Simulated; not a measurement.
# ZrSe2 in the CdI2-type structure

Computed with an electronic-structure code (plane waves, PAW, 500 eV cutoff): r²SCAN, scalar-relativistic, no spin polarisation, 10×10×6 k-mesh, Gaussian smearing of 0.05 eV; PAW files: the program's generated set soft_2.

```cif
data_structure
_symmetry_space_group_name_H-M 'P 1'
_symmetry_Int_Tables_number 1
_cell_length_a 3.8088
_cell_length_b 3.8088
_cell_length_c 6.3971
_cell_angle_alpha 90.000
_cell_angle_beta 90.000
_cell_angle_gamma 120.000
_cell_volume 80.37
loop_
_atom_site_label
_atom_site_type_symbol
_atom_site_fract_x
_atom_site_fract_y
_atom_site_fract_z
_atom_site_occupancy
Zr1 Zr 0.00000 0.00000 0.00000 1
Se1 Se 0.33333 0.66667 0.24424 1
Se2 Se 0.66667 0.33333 0.75576 1
```

The compound is reported in the structure type of the start.

The cell above was scaled in volume, and shape and atoms were relaxed at each volume within its symmetry. Energies are counted from the cell above.

At this volume the pressure is 0.03 GPa.

| V (Å³/atom) | ΔE (meV/atom) | P (GPa) | gap on the mesh (eV) |
| --- | --- | --- | --- |
| 25.72 | 3.2 | 0.90 | 0.64 |
| 26.25 | 0.8 | 0.45 | 0.72 |
| 26.79 | 0.0 | 0.03 | 0.76 |
| 27.33 | 0.3 | -0.22 | 0.79 |
| 27.86 | 1.4 | -0.51 | 0.82 |
| 28.66 | 3.9 | -0.55 | 0.84 |

Question: Can a bulk modulus be trusted from these points?

Answer: No. The energies are smooth (scatter 0.00 meV/atom), but the fit's B0′ of 16.6 is out of the usual range: the curve is too flat or too lopsided over this range, as for soft or weakly bound crystals, and a third-order form can't fix it.

Semilocal functionals underestimate band gaps, commonly by a third or more. The structure is built of weakly bound layers, and this functional has no dispersion term, so their spacing and all that hangs on it (volume, the soft elastic constants, low modes, dielectric constants) are poorly given.

Wall time of the runs with 3 atoms in the input, where recorded: r2SCAN fixed-volume relaxation (5 runs), 5.8 to 8.7 s each; r2SCAN single point, 9.4 s. They ran on 4 threads of AMD EPYC 9R45 (Zen 5). Launch command: `dft run input.yaml --threads 4 --pin off --max-ram 7168MiB --backend cpu --events-out ev --progress --plain --runs-dir out`. Each time covers all that its run computed. The hosts were shared with other jobs. The program was a development build.
